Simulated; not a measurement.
Computed with DFT PBE, scalar-relativistic, plane waves, PAW. Cutoff 420 eV, Γ-centred meshes of about 0.25 Å⁻¹ or finer for metals and 0.3 Å⁻¹ for insulators (2π included), Gaussian smearing. No spin polarisation.

Relaxed structures of KAl3Pb2, with energies over the first row. Coordination counts all near atoms (those within 1.25 times the shortest distance at each site; a plus sign parts nearer from farther groups; a slash parts the counts of unlike sites).

```csv
#,form,sites,V (Å³/atom),coordination,ΔE (meV/atom)
1,P-3m1,"K 1a; Al 2d, 1b; Pb 2d",29.1,"K 6+8, Al 10/6+6, Pb 4+3",0
2,R-3m,"K 3a; Al 6c, 3b; Pb 6c",30.1,"K 8, Al 10/6+6, Pb 4+3",6
3,P2/m,"K 1g; Al 1a, 2n; Pb 2n",28.7,"K 14+2, Al 6/4+4, Pb 5",39
4,Cmmm,"K 2b; Al 4i, 2d; Pb 4f",28.7,"K 20, Al 2+5/4+4, Pb 8",40
5,Cm,"K 2a; Al 2a, 2a, 2a; Pb 2a, 2a",27.6,"K 15, Al 5/4+2/6, Pb 4+4/11",79
```

A further structure, relaxed alike:

Space group P6/mmm (No. 191). a = 6.125 Å, b = 6.125 Å, c = 5.095 Å, α = 90.00°, β = 90.00°, γ = 120.00°
```tsv
atom	site	symmetry	x	y	z
K	1b	6/mmm	0.0000	0.0000	0.5000
Al	3f	mmm	0.5000	0.0000	0.0000
Pb	2d	-6m2	0.6667	0.3333	0.5000
```

Question: Where does it fall in the ranking, and at what energy?

Answer: It is the highest, 123 meV/atom above row 1, with space group P6/mmm (No. 191) and 27.6 Å³/atom. Counting all near atoms, this cell has K 6+12, Al 8, Pb 6+6 and row 1 has K 6+8, Al 10/6+6, Pb 4+3. Around K lie 6 Pb at 3.54 Å and 12 Al at 3.98 Å; around Al lie 4 Al at 3.06 Å, 4 Pb at 3.10 Å and 4 K at 3.98 Å; Pb has 6 Al at 3.10 Å, 3 K at 3.54 Å and 3 Pb at 3.54 Å.

Even the lowest cell shown lies +0.07 eV/atom against the elements' standard structures at this level. For metals, differences of a few meV/atom aren't resolved. These runs have no spin–orbit coupling, which can matter for Pb. Cells relaxed within their symmetry can be saddle points. Some structure types and database cells were kept out of the candidates from the start, so a known form may be missing.

Wall time of the runs, where recorded: PBE cell relaxation (6 runs, 6 atoms), 41 s to 9.5 min each on one thread; PBE phonon run, 2.9 min on 3 threads. They ran on Arm Neoverse V1. Launch command of the longest: `dft run input.yaml --threads 1 --pin off --max-ram 2560MiB --backend cpu --events-out ev --progress --plain --runs-dir out`. This isn't a like-for-like benchmark. The hosts were shared with other jobs. The program was a development build.
